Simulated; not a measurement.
input.yaml

```yaml
crystal:
  lattice:
    - [4.052459318, 0.0, 0.0]
    - [-2.026229659, 3.5095327172, 0.0]
    - [0.0, 0.0, 2.4841575619]
  atoms:
    - { symbol: Fe, position: [0.0, 0.0, 0.0], spin: 2.5 }
    - { symbol: Fe, position: [0.3333333333, 0.6666666667, 0.5], spin: 2.5 }
    - { symbol: Fe, position: [0.6666666667, 0.3333333333, 0.5], spin: 2.5 }
hamiltonian:
  xc: pbe
  pseudopotentials:
    kind: paw
    paw:
      Fe: "pseudopotentials/Fe.paw"
basis:
  ecutwfc: 420
  fft_grid_basis: typed
kpoints:
  mp_grid: { grid: [9, 9, 13], shift: [0, 0, 0] }
magnetization:
  spin_polarized: true
scf:
  occupations: { method: fermi_dirac, width: 0.05 }
relax:
  max_steps: 60
  f_tol: 0.01
  cell: {}
```

Output

```
Engine: dft, x86_64-unknown-linux-gnu
Pseudopotentials: kind: paw
Pseudopotential: Fe, paw, valence charge 16, recommended cutoff 420 eV (normal) 
Functional definition: PBE
  parameter kappa = 0.804
  parameter beta = 0.06672455060314922
  exchange = pbe_x(kappa = kappa, mu = beta*pi^2/3)
  correlation = pbe_c(beta = beta)
Crystal: 3 atoms, lattice volume = 35.330 Å³
Basis set: ecut = 420 eV, 681 PW (Γ), exchange–correlation on 60×60×36 points (8 copies of the dense FFT grid, shifted against one another)
Bands: 34, of which v1, the nominal top of the filled ones, is band 24 counted from 1 (23 counted from 0)
Symmetry: 24 space group operations
Space group: P6/mmm (ITA 191), of the structure as read, at distance tolerance 3.3e-5 Å
Magnetic group: BNS 191.233 (UNI 1463), of the structure as read, at distance tolerance 3.3e-5 Å
k-points: 84 of 1053
Non-local potential: Fe, projectors of the file, l = 0: 3, l = 1: 2, l = 2: 3, l = 3: 1
PAW form: soft (Blöchl's): semilocal exchange-correlation on the pseudo side does not see the compensation charge
PAW one-centre angular grid: Fe, 590 points (default); XC on 64 Gauss nodes
Initial density: superposition of atomic densities (chi_scale 0.1, normalization cell)
Starting moments: Σ|m| = 7.5 μB on 3 of 3 sites
Initial wavefunctions: pseudopotential atomic-orbital guess
Functional: x = pbe(κ = 0.804, μ = 0.2195149727645171), c = pbe(β = 0.06672455060314922)
SCF iter   1: F=—  HF=-13440.215776 eV  |F-HF|=—  |Δ(HF+E_count)|=         —  Δρ=7.32e-2 (↑4.86e-2 ↓7.32e-2)  dr2=3.13e0  dr2_m=1.77e-1  M=6.891 μB ∫|m|=6.969 μB  β_m=0.30  ethr=3.10e-3  ⟨swp⟩=5.6  Hψ=19482  notcnv=0  defer=12
Mixer restart at iter 1: flushing history
SCF iter   2: F=—  HF=-13439.237391 eV  |F-HF|=—  |Δ(HF+E_count)|=   9.78e-1  Δρ=4.24e-2 (↑1.26e-2 ↓4.24e-2)  dr2=3.62e-1  dr2_m=2.07e-1  M=7.104 μB ∫|m|=7.208 μB  β_m=0.39  ethr=3.10e-3  ⟨swp⟩=2.7  Hψ=9592  notcnv=0  defer=432
SCF iter   3: F=—  HF=-13439.917160 eV  |F-HF|=—  |Δ(HF+E_count)|=   6.80e-1  Δρ=2.18e-2 (↑2.18e-2 ↓1.88e-2)  dr2=1.60e-2  dr2_m=1.23e-1  M=7.196 μB ∫|m|=7.347 μB  β_m=0.70  ethr=7.54e-4  ⟨swp⟩=2.2  Hψ=7854  notcnv=0  defer=432
SCF iter   4: F=—  HF=-13440.635615 eV  |F-HF|=—  |Δ(HF+E_count)|=         —  Δρ=2.30e-2 (↑2.30e-2 ↓1.15e-2)  dr2=9.46e-2  dr2_m=7.66e-2  M=7.385 μB ∫|m|=7.604 μB  β_m=0.70  ethr=3.34e-5  ⟨swp⟩=2.9  Hψ=11980  notcnv=0  defer=437
Mixer restart at iter 4: flushing history
SCF iter   5: F=—  HF=-13440.762495 eV  |F-HF|=—  |Δ(HF+E_count)|=   1.27e-1  Δρ=3.12e-2 (↑3.12e-2 ↓6.38e-3)  dr2=3.17e-1  dr2_m=6.68e-2  M=7.028 μB ∫|m|=7.263 μB  β_m=0.50  ethr=3.34e-5  ⟨swp⟩=3.2  Hψ=13636  notcnv=0  defer=435
...
SCF iter   3: F=—  HF=-13440.840216 eV  |F-HF|=—  |Δ(HF+E_count)|=   3.49e-6  Δρ=2.21e-6 (↑2.21e-6 ↓6.93e-7)  dr2=1.95e-9  dr2_m=2.28e-10  M=7.441 μB ∫|m|=7.733 μB  β_m=0.47  ethr=7.06e-11  ⟨swp⟩=1.6  Hψ=6241  notcnv=0
SCF iter   4: F=—  HF=-13440.840215 eV  |F-HF|=—  |Δ(HF+E_count)|=   9.57e-7  Δρ=2.54e-7 (↑1.76e-7 ↓2.54e-7)  dr2=8.34e-12  dr2_m=8.84e-12  M=7.441 μB ∫|m|=7.733 μB  β_m=0.55  ethr=4.06e-12  ⟨swp⟩=2.1  Hψ=8339  notcnv=0
SCF iter   5: F=—  HF=-13440.840215 eV  |F-HF|=—  |Δ(HF+E_count)|=  3.27e-11  Δρ=1.48e-7 (↑1.31e-7 ↓1.48e-7)  dr2=9.77e-12  dr2_m=2.81e-12  M=7.441 μB ∫|m|=7.733 μB  β_m=0.58  ethr=1.00e-12  ⟨swp⟩=1.0  Hψ=5712  notcnv=0
SCF iter   6: F=-13440.840215 eV  HF=-13440.840215 eV  |F-HF|=2.55e-11  |Δ(HF+E_count)|=  2.18e-11  Δρ=1.86e-7 (↑9.44e-8 ↓1.86e-7)  dr2=2.93e-11  dr2_m=1.07e-12  M=7.441 μB ∫|m|=7.733 μB  ethr=1.00e-12  ⟨swp⟩=4.1  Hψ=23605  notcnv=0
SCF 8 converged in 6 iterations: F = -13440.840215 eV  dr2 = 2.93e-11
relax step   8: F+E_penalty+E_count = -13440.84021517 eV  Δ(F+E_penalty+E_count) = -8.393e-6 eV  max|allowed force component| = 1.850e-17 eV/Å  Δτ_max = 0.0000 Å  P = +0.002 GPa  Ω = 35.996 Å³  stress off target by 2.43e-3 GPa  SCF on the basis re-selected at this cell (its energy is not comparable with the rows above)  (6 SCF iters)
basis re-selected at this cell: Δ(F+E_penalty+E_count) = -8.393e-6 eV, ΔP = -0.001 GPa vs the last step (what re-selecting the basis moved, of the pressure what is left beyond the Pulay correction that the steps carried, after the strain that the cell walked since its last selection, with what the two solves' SCF thresholds leave and, on support functions, any second-order correction that the steps lacked; it is no measure of the basis error at this ecutwfc). This SCF's stress stands 2.43e-3 GPa from its target on what of the cell is left free (relax.cell.stress_tol is 5.00e-2 GPa) and its largest allowed force component is 1.85e-17 eV/Å (relax.f_tol is 1.00e-2 eV/Å): within both
SCF converged after 6 iterations
Magnetization: 7.4411 μB (27.7205 up, 20.2795 down)
Absolute magnetization: 7.7329 μB (∫|ρ↑−ρ↓|, with the PAW one-centre terms)
Spin contamination: 0.1207 ħ² per cell (⟨S²⟩ above its minimum at these occupations)
Per-site moments (μB) at R_I (Å): [(2.5961326936040354, 0.9811889240839272), (2.4377587847291418, 0.9811889240839272), (2.437758784729142, 0.9811889240839272)]
Free energy (F): -13440.840215 eV
Harris-Foulkes:  -13440.840215 eV  (|F-HF|=2.55e-11)
Internal energy: -13440.813432 eV  (E = F + TS)
E sigma→0 (E₀):  -13440.826824 eV
Entropy (-TS):   -0.026783 eV (-8.928 meV/atom)
Fermi energy:    17.594860 eV
--- Per-component energies (eV) ---
  E_band       = -684.201732
  E_kinetic    = 1047.988841
  E_local      = -6426.930984  (includes V_loc(G=0)·N_el)
  E_nonlocal   = 661.290262
  E_hartree    = 2694.211137
  E_xc         = -351.877102
  E_vxc        = -452.985556  (∫ρ·V_xc dr)
  E_paw        = -4102.344669  (= ΣΔE_a)
  E_vpaw       = -901.989934  (= ΣTr[D̂ρ^β])
  E_aug_tail   = 0.003111  (compensation charges beyond the density's cutoff)
  E_ewald      = -6963.154027
  E_smearing   = -0.026783  (= −TS)
  E_closure    = -0.000000  (closes the sum)
  Σ components = -13440.840215   (vs F -13440.840215, Δ=0.00e0)
--- Forces (eV/Å), atoms counted from 1 ---
  atom   1  Fe    -0.00000000     0.00000000     0.00000000
  atom   2  Fe     0.00000000    -0.00000000     0.00000000
  atom   3  Fe    -0.00000000     0.00000000     0.00000000
  max |Σ_I F_I| component: 4.21e-30 eV/Å
--- Stress (GPa, compression-positive) ---
        0.002430      -0.000000       0.000000
        0.000000       0.002430       0.000000
        0.000000       0.000000       0.000327
  P = ⅓ Tr σ = 0.0017 GPa (0.017 kbar)
--- Relaxed structure (6 steps of the walk, 6 accepted, 2 SCFs on fresh bases) ---
  F+E_penalty+E_count = -13440.84021517 eV   max|allowed force component| = 1.850e-17 eV/Å   (the final SCF, on the basis selected at the relaxed cell)
  cell:  # Å, volume = 35.9958 Å³
    - [4.1801899539081315, 4.3281530263347836e-34, 0.0]
    - [-2.0900949769540658, 3.620150692728943, 0.0]
    - [0.0, 0.0, 2.378639815961036]
  atoms:
    - { symbol: Fe, position: [3.181867862888644e-37, 2.286546029987196e-36, 0.0] }
    - { symbol: Fe, position: [0.3333333333333332, 0.6666666666666664, 0.4999999999999999] }
    - { symbol: Fe, position: [0.6666666666666666, 0.3333333333333332, 0.4999999999999999] }
```

Command:

```sh
dft run input.yaml --threads 1 --pin off --max-ram 3584MiB --backend cpu --events-out ev --progress --plain --runs-dir out
```

On 1 thread of Intel(R) Xeon(R) Platinum 8259CL CPU @ 2.50GHz (Skylake/Cascade Lake) (shared host) this took about 160 s of wall time and 160 s of CPU time.
